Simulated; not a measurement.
This run works on a proposed trial structure, not on a known crystal.

Input and command of a plane-wave DFT calculation:

```yaml
crystal:
  lattice:
    - [2.4569840652, -0.000997263, 0.0340433297]
    - [1.2257109645, 6.9310215321, 0.4400638009]
    - [0.3393346081, 0.5460632032, 7.4471469639]
  atoms:
    - { symbol: B, position: [0.5283047389, 0.8581238458, 0.9856201693] }
    - { symbol: B, position: [0.5716379094, 0.9419586562, 0.514691385] }
    - { symbol: B, position: [0.8824902175, 0.1681549307, 0.9345213428] }
    - { symbol: B, position: [0.9149539209, 0.237801157, 0.563277406] }
    - { symbol: B, position: [0.1866244385, 0.5539941697, 0.9508304616] }
    - { symbol: B, position: [0.2221669707, 0.6277087949, 0.5510081001] }
    - { symbol: B, position: [0.3079215349, 0.3394342748, 0.8730265756] }
    - { symbol: B, position: [0.3273746575, 0.3902684035, 0.6260905883] }
    - { symbol: "N", position: [0.6314444473, 0.6554015727, 0.9755892059] }
    - { symbol: "N", position: [0.672504861, 0.7362575302, 0.5253729648] }
    - { symbol: "N", position: [0.9747378337, 0.9664085285, 0.9823295522] }
    - { symbol: "N", position: [0.01763847, 0.0488881357, 0.5176422484] }
basis:
  ecutwfc: 420
kpoints:
  mp_grid: { grid: [12, 6, 4] }
hamiltonian:
  xc: pbe
scf:
  occupations: { method: gaussian, width: 0.1 }
output:
  forces: true
  stress: true
  eigenvalues: true
relax:
  adjacent_minimum: "off"
  f_tol: 0.01
  max_steps: 30
  cell: { stress_tol: 0.1, fix: [volume] }
```

```bash
dft run input.yaml --threads 1 --pin off --max-ram 2560MiB --backend cpu --events-out ev --progress --plain --runs-dir out
```

Processor: AMD EPYC 9R45 96-Core Processor (Zen 5), 1 thread, on a host shared with other jobs.

Q: How long does it run, and how much memory does it take?

A: About 2.5 min, peak memory 0.79 GiB. It solves 34 bands at 148 k points (after reduction by symmetry) with about 2467 plane waves, in 46 SCF iterations over 7 ionic steps.
